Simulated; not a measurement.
The guess for K2NaLaN2 was made by a generator: species swapped into a database cell of CeAlCu2Ni2 (Cmmm, No. 65), with Na on the Ce sites, La on the Al sites, K on the Cu sites and N on the Ni sites. Its size is a rough estimate.

Space group Cmmm (No. 65). a = 5.922 Å, b = 9.859 Å, c = 4.770 Å, α = 90.00°, β = 90.00°, γ = 90.00°
```csv
atom,site,symmetry,x,y,z
K,4f,..2/m,0.2500,0.7500,0.5000
Na,2a,mmm,0.0000,0.0000,0.0000
La,2c,mmm,0.5000,0.0000,0.5000
N,4i,m2m,0.5000,0.8358,0.0000
```

Computed with DFT PBE, scalar-relativistic, plane waves, PAW. Cutoff 420 eV, Gaussian smearing, Γ-centred meshes. Cell and atoms relax first on a coarse mesh, the cell is then made exact in the group found at 0.06 to 0.08 Å, and last on a converged mesh; the steps can't lower the symmetry of their start. No spin polarisation.

A guess keeps its type if space group and coordination stay and the shape of the cell changes little (axis ratios within about 15 %, angles within 6°); the volume may change.

Q: Does it keep its structure type, or change into something else?

A: It doesn't keep its type. The symmetry stays Cmmm (No. 65). The volume per atom grows by 16.4 %, from 23.2 to 27.0 Å³. The shortest distance goes from 2.88 Å (K–La) to 2.39 Å (La–N). Counting neighbours within 15 % of an atom's shortest distance, the start has K 8, La 8, N 8, Na 18 and the end K 4, La 4, N 2, Na 10. In detail, at the end around K lie 4 N at 2.99 Å, 4 K at 3.54–3.55 Å and 2 La at 3.68 Å; around Na lie 2 Na at 3.55 Å, 4 N at 3.88 Å and 4 La at 3.96 Å; La has 4 N at 2.39 Å, 2 La at 3.55 Å, 4 K at 3.68 Å and 4 Na at 3.96 Å; around N lie 2 La at 2.39 Å, 4 K at 2.99 Å, 1 N at 3.19 Å, 2 N at 3.55 Å and 2 Na at 3.88 Å.

```
CELL_PARAMETERS angstrom
3.53611 -6.46204 0.00000
3.53611 6.46204 0.00000
0.00000 0.00000 3.54660
ATOMIC_POSITIONS crystal
K 0.50000 0.00000 0.50000
K 0.00000 0.50000 0.50000
Na 0.00000 0.00000 0.00000
La 0.50000 0.50000 0.50000
N 0.62341 0.37659 0.00000
N 0.37659 0.62341 0.00000
```

The zero of energy is the elements' standard structures at the same level (N₂ as a molecule); no fitted shifts are applied.

Q: At what energy does it end?

A: +0.03 eV/atom. The formation energy is too near zero to say whether this cell lies below the elements.

The last run used a 6×6×10 mesh (in the run's order of axes) for its 6-atom cell and Gaussian smearing of 0.10 eV. For metals, differences of a few meV/atom aren't resolved. The cell is a metal run without spin; a magnetic state may lie lower. Symmetry constrained the relaxation, so the result can be a saddle point. Another cell of the same search, in Cm, lies 187 meV/atom lower, so this cell isn't the stable form at this level.

Timing: 4 of the runs behind this (PBE cell relaxation; inputs of 6 atoms) needed 45 s to 14 min of wall time each, on one thread of Arm Neoverse V1. Launch command: `dft run input.yaml --threads 1 --pin off --max-ram 2560MiB --backend cpu --events-out ev --progress --plain --runs-dir out`. The hosts were shared, so the times are rough. The program was a development build.
